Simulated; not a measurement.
A strain series on AlAs (wurtzite): epitaxial in the xy plane

Wurtzite AlAs, relaxed with r2SCAN in a PAW code, then strained (epitaxial in the xy plane; changes of length per length, axes as in the cell below) with the atoms relaxed again within the symmetry that is left. The symmetry is P6_3mc (No. 186, hexagonal); a = 4.007 Å, c = 6.584 Å in the conventional setting, 22.89 Å³ an atom. Around Al lie 4 As at 2.46–2.47 Å; around As lie 4 Al at 2.46–2.47 Å. (Calculated; spin-unpolarised; the phase may be known or hypothetical.)

```xyz
4
Lattice="4.0070 0.0000 0.0000 -2.0035 3.4701 0.0000 0.0000 0.0000 6.5841" Properties=species:S:1:pos:R:3 pbc="T T T"
Al    0.0000    2.3134    0.0017
Al    2.0035    1.1567    3.2937
As    0.0000    2.3134    2.4674
As    2.0035    1.1567    5.7594
```

Gaps are the least over each mesh (r2SCAN 12×12×4 when unstrained) and the special points, which keep their unstrained names; stress is the change from the unstrained cell, compression positive.

| strain (%) | free normal strain (%) | gap, r2SCAN (eV) | edges, r2SCAN | in-plane stress, r2SCAN (GPa) | energy rise, r2SCAN (meV/atom) |
| --- | --- | --- | --- | --- | --- |
| -3.61 | +1.74 | 1.797 | Γ → (0, -1/2, 0.370) | +7.08 | 34.2 |
| -2.0 | +0.96 | 1.976 | Γ → (1/2, 0, 0.350) | +3.72 | 10.0 |
| 0.0 | 0.00 | 2.132 | Γ → M | 0.00 | 0.0 |
| +2.0 | -0.79 | 1.871 | Γ | -3.29 | 10.0 |

With r2SCAN the edges change from Γ → M (indirect) to Γ (direct) between 0.0 and +2.0 %.

Spin-orbit coupling is left out.

Time and hardware: 4 timed runs behind this (r2SCAN single point; inputs of 4 atoms) took 10 to 16 s of wall time each, on 2 to 4 threads of Arm Neoverse V1 (where recorded). Some hosts were shared with other jobs. The program was a development build.
